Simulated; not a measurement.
**Equation of state of osmium, simple cubic**

Level of theory: DFT, PBE, plane waves (420 eV) with PAW, scalar-relativistic.

The cell is scaled uniformly from the relaxed one, with fractional coordinates and shape fixed. Energies are extrapolated to zero smearing, pressures are those at the given smearing. Magnetic state: spin not included.

| V (Å³/atom) | E − E₀ (meV/atom) | P (GPa) |
| --- | --- | --- |
| 14.723 | 260.5 | 46.91 |
| 15.392 | 107.2 | 27.84 |
| 16.061 | 25.1 | 12.61 |
| 16.730 | -0.1 | 0.45 |
| 17.400 | 20.3 | -9.25 |
| 18.069 | 76.8 | -16.96 |
| 18.738 | 162.1 | -23.06 |

Fit a third-order Birch-Murnaghan equation.

V₀ = 16.74 Å³/atom, B₀ = 270 GPa, B₀′ = 4.6.

Cost: 7 timed runs behind this (PBE equation of state) took 2.6 to 3.6 s of wall time each (median 3.1 s), on one thread of Intel Xeon Platinum 8259CL (Skylake/Cascade Lake). Shared hosts; development build.
